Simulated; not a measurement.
## TiCo₂Sn: reading a single point

```xyz
8
Lattice="6.1292 0.0000 0.0000 -0.0098 -4.3295 0.0000 0.0000 0.0000 12.1871" Properties=species:S:1:pos:R:3 pbc="T T T"
Co    3.0116   -1.2284    1.1932
Co    6.1000   -3.2453    3.1959
Co    6.0480   -1.0809    1.0724
Co    3.1427   -3.2489    3.2077
Ti    4.6270   -3.3511    1.0606
Ti    1.5840   -1.1513    3.2190
Sn    1.5023   -3.2270    1.1212
Sn    4.7529   -1.0782    3.2073
```

Level: PBE, no spin polarisation; 420 eV; 3×4×1 (shifted by 0.5, 0.5, 0 steps) mesh; fermi-dirac occupations (width 0.1 eV); the program, fixed geometry.

**Formation energy.** 0.42 eV an atom against the elements' usual phases (free molecules for gases, crystals otherwise, with no correction for O₂ or N₂), so at this geometry it isn't bound against them. Relaxing would lower it.
**Forces.** The largest is on Sn8: 1.74 eV/Å, components (-1.19, -0.22, 1.26). It makes 166° with the line to a nearest neighbour, Co3 at 2.50 Å, pointing away from it.
**Charges.** Bader charges in e: Ti +1.18, Co -0.58 to -0.54, Sn -0.06 to -0.03. In the mean Ti gives up most and Co takes most.
**Electronic structure.** It is a metal, with about 10 states/eV a cell as the mean within 0.25 eV of the Fermi level, mostly Co d (54 %) and Ti d (22 %).
**Contacts.** Co–Ti at 2.48 Å: least valence density 0.37 e/Å³ and ELF 0.28 there. Co–Sn at 2.50 Å: least valence density 0.40 e/Å³ and ELF 0.32 there. Co–Co at 2.86 Å: least valence density 0.24 e/Å³ and ELF 0.32 there. Both are smooth PAW fields, read partly inside the augmentation spheres.

Origin: a slab in vacuum, so it need not be a known compound. Caveats: the exchange-correlation potential is rough where the density is thin; no spin polarisation, so a magnetic state may lie lower; the k mesh is coarse if the cell is a metal; atoms or cell far from equilibrium; stress is the mean over slab and vacuum.

Run time: the run behind this (8 atoms in its input) took 1.7 min of wall time on 2 threads (processor not recorded). The program was a development build.
